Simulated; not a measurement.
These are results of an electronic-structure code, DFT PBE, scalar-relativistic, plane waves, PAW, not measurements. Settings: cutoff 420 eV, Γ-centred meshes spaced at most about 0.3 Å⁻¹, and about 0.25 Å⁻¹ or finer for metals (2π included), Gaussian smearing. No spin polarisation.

All energies are static (0 K, no zero-point motion).

Problem. Order these relaxed structures of Si2I by energy, lowest first, with the energy over the lowest of them.
A.

```xyz
6
Lattice="4.9372 0.0000 0.0000 0.0000 9.9158 0.0000 0.0000 0.0000 3.4597" Properties=species:S:1:pos:R:3 pbc="T T T"
Si    1.9999    8.8043    1.7298
Si    4.4685    6.0694    0.0000
Si    2.9374    1.1115    1.7298
Si    0.4687    3.8464    0.0000
I     2.4686    4.9579    1.7298
I     0.0000    0.0000    0.0000
```

B.

```xyz
3
Lattice="4.0362 0.0000 0.0000 -2.0181 3.4955 0.0000 0.0000 0.0000 5.2427" Properties=species:S:1:pos:R:3 pbc="T T T"
Si    2.0181    1.1652    0.0000
Si    0.0000    2.3303    0.0000
I     0.0000    0.0000    2.6214
```

C.

```xyz
3
Lattice="3.6205 0.0000 0.0000 0.0000 3.6205 0.0000 0.0000 0.0000 5.4421" Properties=species:S:1:pos:R:3 pbc="T T T"
Si    1.8102    0.0000    0.0000
Si    0.0000    1.8102    0.0000
I     0.0000    0.0000    2.7211
```

D.

```xyz
6
Lattice="0.0000 3.9981 3.9981 3.9981 0.0000 3.9981 3.9981 3.9981 0.0000" Properties=species:S:1:pos:R:3 pbc="T T T"
Si    2.9986    2.9986    4.9977
Si    2.9986    4.9977    2.9986
Si    4.9977    4.9977    4.9977
Si    4.9977    2.9986    2.9986
I     1.9991    1.9991    1.9991
I     0.0000    0.0000    0.0000
```

Solution. B (0 meV/atom), C (115 meV/atom), D (386 meV/atom), A (545 meV/atom). Forms: B AlB2 type, P6/mmm; C P4/mmm; D Fd-3m; A Pnnm. Counting I atoms around Si (those within 1.25 times the shortest such distance or 1.15 times the sum of covalent radii, 1.27 where that leaves under three; the shortest distance is added where it exceeds 1.18 times the sum of covalent radii): B has Si 6 from 3.5 Å; C has Si 4 from 3.3 Å; D has Si 6 from 3.3 Å; A has Si 2. B holds Si–Si nets (shortest 2.33 Å); A holds Si–Si pairs (shortest 2.41 Å) (bonds between like non-metal atoms; other contacts aren't counted). All come from invented guesses. The lowest form computed isn't among them: it has space group P4/nmm (No. 129), 25.6 Å³/atom and lies 117 meV/atom below the best shown. Even the lowest of the cells shown lies +0.43 eV/atom against the elements.

No dispersion correction is applied, so the spacing and binding between layers, chains or molecules are poorly described (P6/mmm, Pnnm), and this can change margins and order among such cells. Spin–orbit coupling, which can matter for I, is left out. In P6/mmm, P4/mmm an odd number of electrons in the primitive cell allows no gap without spin; a larger cell or a magnetic state could open one. Cells relaxed within their symmetry can be saddle points. Some candidate types were left out of the draw beforehand, so a known form may be missing.
